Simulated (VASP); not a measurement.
Wanted: the native input for a VASP 6.6.1 run.

* Task: band structure
* Functional: r2SCAN
* Potentials or basis: VASP PAW PBE potentials, release 64 (Mg, Te)
* Cutoff: 520 eV
* k mesh: 5 × 5 × 5
* Occupations: fermi-dirac, width 0.05 eV
* Spin: spin-orbit coupling, no magnetisation
* Further INCAR settings: ALGO = Normal; EDIFF = 1e-06; NBANDS = 27

The structure of MgTe2 lies in POSCAR:

```
MgTe2
1.0
    4.6869400000      0.0000000000      0.0000000000
    0.0000000000      4.6869400000      0.0000000000
    0.0000000000      0.0000000000      4.1728300000
Mg Te
1 2
Direct
    0.5000000000      0.5000000000      0.5000000000
    0.0000000000      0.5000000000      0.0000000000
    0.5000000000      0.0000000000      0.0000000000
```

The cell was built by a generator and needn't be a form met in nature.

One way to write it, as run:

INCAR

```
SYSTEM = MgTe2
PREC     = Accurate       ! precision mode
ENCUT    = 520            ! plane-wave cutoff, eV
EDIFF    = 1E-6           ! SCF threshold, eV
ISMEAR   = -1             ! smearing method
SIGMA    = 0.05           ! smearing width, eV
LREAL    = .False.        ! projectors in reciprocal space
LASPH    = .True.         ! aspherical terms in the spheres
NELM     = 80             ! most SCF steps
ALGO     = Normal         ! electronic algorithm
ISIF     = 2              ! what is computed and relaxed
LWAVE    = .False.        ! write WAVECAR
LCHARG   = .False.        ! write CHGCAR
MAGMOM   = 0 0 0 0 0 0 0 0 0 ! initial moments
LORBIT   = 11             ! projections on sites
LSORBIT  = .True.         ! spin-orbit coupling
GGA_COMPAT= .False.      
METAGGA  = R2SCAN         ! meta-GGA
LMIXTAU  = .True.       
NBANDS   = 27             ! bands
```

KPOINTS

```
regular mesh
0
Gamma
  5 5 5
  0 0 0
```

KPOINTS_OPT

```
path GXMGZRAZ,XR,MA
20
line-mode
reciprocal
 0.0000000000  0.0000000000  0.0000000000  G
 0.0000000000  0.5000000000  0.0000000000  X

 0.0000000000  0.5000000000  0.0000000000  X
 0.5000000000  0.5000000000  0.0000000000  M

 0.5000000000  0.5000000000  0.0000000000  M
 0.0000000000  0.0000000000  0.0000000000  G

 0.0000000000  0.0000000000  0.0000000000  G
 0.0000000000  0.0000000000  0.5000000000  Z

 0.0000000000  0.0000000000  0.5000000000  Z
 0.0000000000  0.5000000000  0.5000000000  R

 0.0000000000  0.5000000000  0.5000000000  R
 0.5000000000  0.5000000000  0.5000000000  A

 0.5000000000  0.5000000000  0.5000000000  A
 0.0000000000  0.0000000000  0.5000000000  Z

 0.0000000000  0.5000000000  0.0000000000  X
 0.0000000000  0.5000000000  0.5000000000  R

 0.5000000000  0.5000000000  0.0000000000  M
 0.5000000000  0.5000000000  0.5000000000  A
```

Potentials or basis: VASP PAW PBE potentials, release 64 (Mg, Te).

Launch:

```bash
$ cat potpaw_PBE.64/Mg/POTCAR potpaw_PBE.64/Te/POTCAR > POTCAR
$ mpirun -np 1 vasp_ncl > vasp.out
```

It gave:

```
Pressure                                              : -0.4 GPa
Valence electrons inside the program's atomic spheres : Mg 0.25; Te 3.38
```

Caveat: the PAW data sets were made with another functional, which shifts forces and pressure a little.

Run time: 24 min on 1 thread of AMD EPYC 9R14 (Zen 4) (shared host), peak memory 0.43 GiB.
